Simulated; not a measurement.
# TiAs (zincblende): a single-point run

Aim: a sound single-point run of TiAs (zincblende). The structure is shown as the input types it.

Computed with an electronic-structure code (DFT PBE, scalar-relativistic, plane waves, PAW, unless a step's input says otherwise).

1 further run of the same task is left out (it didn't finish). Runs told in other sessions of the task aren't counted.

**1. The structure to begin with**

It takes space group F-43m (No. 216, cubic). The conventional cell has a = 5.762 Å, b = 5.762 Å, c = 5.762 Å, α = 90.00°, β = 90.00°, γ = 90.00°. Around Ti (site symmetry -43m) lie 4 As at 2.49 Å. As (site symmetry -43m) has 4 Ti at 2.49 Å in its first shell of neighbours.

Structure file:

```cif
data_structure
_symmetry_space_group_name_H-M 'F-43m'
_symmetry_Int_Tables_number 216
_cell_length_a 5.7616
_cell_length_b 5.7616
_cell_length_c 5.7616
_cell_angle_alpha 90.000
_cell_angle_beta 90.000
_cell_angle_gamma 90.000
_cell_volume 191.26
loop_
_atom_site_label
_atom_site_type_symbol
_atom_site_symmetry_multiplicity
_atom_site_Wyckoff_symbol
_atom_site_fract_x
_atom_site_fract_y
_atom_site_fract_z
_atom_site_occupancy
Ti1 Ti 4 a 0.00000 0.00000 0.00000 1
As1 As 4 d 0.25000 0.25000 0.75000 1
```

**2. The run**

Input file input.yaml:

```yaml
crystal:
  lattice:
    - [0.0, 2.8807752709, 2.8807752709]
    - [2.8807752709, 0.0, 2.8807752709]
    - [2.8807752709, 2.8807752709, 0.0]
  atoms:
    - { symbol: Ti, position: [0.0, 0.0, 0.0] }
    - { symbol: As, position: [0.25, 0.25, 0.25] }
basis:
  ecutwfc: 420
  ecutrho_ratio: 4
kpoints:
  mp_grid: { grid: [1, 1, 1] }
hamiltonian:
  xc: pbe
scf:
  occupations: { method: gaussian, width: 0.05 }
  max_iter: 75
output:
  forces: true
  stress: true
```

Command:

```console
$ dft run input.yaml --threads 2 --pin off --max-ram 2662MiB --backend cpu --events-out ev --progress --plain --runs-dir out
```

What happens when this is run?

The program finished normally. Convergence says nothing about whether the input makes sense.

Look at the input: kpoints.mp_grid.grid is [1, 1, 1]. One k-point can't sample the Brillouin zone of so small a cell.

Run again and compare: set kpoints.mp_grid.grid to [12, 12, 12].

Time and hardware: of two timed runs behind this (inputs of 2 atoms), the shorter needed 0.36 s of wall time and the longer 2.8 s, on 2 threads of Arm Neoverse V2. Of these: PBE single point, 2.8 s. The hosts were shared, so the times are rough. The program was a development build.
